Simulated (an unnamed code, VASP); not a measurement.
## RbCl: VASP beside the unnamed code

```
Rb Cl
1.0
     4.01621    0.00000    0.00000
     0.00000    4.01621    0.00000
     0.00000    0.00000    4.01621
Rb Cl
1 1
Direct
  0.00000 0.00000 0.00000
  0.50000 0.50000 0.50000
```

Change from the starting cell: hydrostatic strain +2.1%.

Alike in both runs: task single point; functional PBE; k mesh 6 × 6 × 6; occupations fermi-dirac, width 0.02 eV; no spin polarisation.

|  | VASP | unnamed code |
| --- | --- | --- |
| version | VASP 6.6.1 | unnamed code |
| potentials or method | VASP PAW PBE potentials, release 64 (Rb_sv, Cl) | plane waves, PAW |
| plane-wave cutoff (eV) | 520 | 420 |
| valence electrons in the cell | 16 | 16 |

|  | VASP | unnamed code | unnamed code less VASP |
| --- | --- | --- | --- |
| gap on the k mesh at the Fermi level (eV) | 4.71 | 4.71 | +0.001 |
| pressure (GPa) | -0.2 | -0.2 | 0.00 |

With one functional, cell and mesh, what is left measures potentials, basis and numerics.

A k mesh can miss the band edges.

Cost of the runs:

- unnamed code: 0.63 s of wall time on 4 threads (processor not recorded), started by `dft run input.yaml --threads 4 --pin off --max-ram 3686MiB --backend cpu --events-out ev --progress --plain --runs-dir out`.

Each time is that of a single run on a shared host, so it is rough. A run may also have computed things that aren't shown. The unnamed code was a development build. These times show the scale of the cost.
